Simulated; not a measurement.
What a trial cell of KAl₃Pb₂ relaxes into

Theory: DFT PBE, scalar-relativistic, plane waves, PAW. Cutoff 420 eV, Gaussian smearing, Γ-centred meshes. Cell and atoms relax first on a coarse mesh, the cell is then made exact in the group found at 0.06 to 0.08 Å, and last on a converged mesh; the steps can't lower the symmetry of their start. No spin polarisation.

Recipe of this trial structure of KAl₃Pb₂: species swapped into a database cell of LaNi3Rh2 (Cmmm, No. 65), with K on the La sites, Al on the Ni sites and Pb on the Rh sites. The dimensions are guesses.

```xyz
6
Lattice="3.1348 -5.1044 0.0000 3.1348 5.1044 0.0000 0.0000 0.0000 4.7057" Properties=species:S:1:pos:R:3 pbc="T T T"
K     3.1348    0.0000    0.0000
Al    3.1348    3.5133    0.0000
Al    3.1348   -3.5133    0.0000
Al    0.0000    0.0000    2.3529
Pb    1.5674    2.5522    2.3529
Pb    1.5674   -2.5522    2.3529
```

The zero of energy is the elements' standard structures at the same level; no fitted shifts are applied.

Q: Where does the relaxation end?

A: The symmetry stays Cmmm (No. 65). The volume per atom grows by 14.2 %, from 25.1 to 28.7 Å³. The shortest distance goes from 2.84 Å (Al–Al) to 2.66 Å (Al–Al). Conventional cell: a = 7.146 Å, b = 10.983 Å, c = 4.381 Å. K is surrounded by 10 Al at 3.88–4.19 Å, 8 Pb at 3.94 Å and 2 K at 4.38 Å; around Al on a site of symmetry m2m lie 2 Al at 2.66 Å, 1 Al at 3.03 Å, 4 Pb at 3.08 Å and 3 K at 3.88–3.98 Å; Al on a site of symmetry mmm is surrounded by 4 Al at 2.66 Å, 4 Pb at 3.28 Å and 4 K at 4.19 Å; around Pb lie 4 Al at 3.08 Å, 2 Al at 3.28 Å, 2 Pb at 3.57 Å and 4 K at 3.94 Å.

```xyz
6
Lattice="3.5730 -5.4915 0.0000 3.5730 5.4915 0.0000 0.0000 0.0000 4.3814" Properties=species:S:1:pos:R:3 pbc="T T T"
K     3.5730    0.0000    0.0000
Al    3.5730    3.9770    0.0000
Al    3.5730   -3.9770    0.0000
Al    0.0000    0.0000    2.1907
Pb    1.7865    2.7457    2.1907
Pb    1.7865   -2.7457    2.1907
```

Q: How does it come out in energy, and is it a metal?

A: The formation energy is +0.11 eV/atom. The gap on the 6×6×8 mesh of the 6-atom cell is 0 eV (a metal).

A positive value: parting into the elements would lower its energy.

The last run used Gaussian smearing of 0.10 eV. Spin–orbit coupling, which can matter for Pb, is left out. Symmetry constrained the relaxation, so the result can be a saddle point. Another cell of the same search, in C2/m, lies 46 meV/atom lower, so this cell isn't the stable form at this level.

Time and hardware: 3 of the runs behind this (PBE cell relaxation; inputs of 6 atoms) took 20 s to 2.1 min of wall time each, on 1 to 4 threads of Arm Neoverse V1. Launch command of the longest: `dft run input.yaml --threads 4 --pin off --max-ram 10240MiB --backend cpu --events-out ev --progress --plain --runs-dir out`. The hosts were shared with other jobs. The program was a development build.
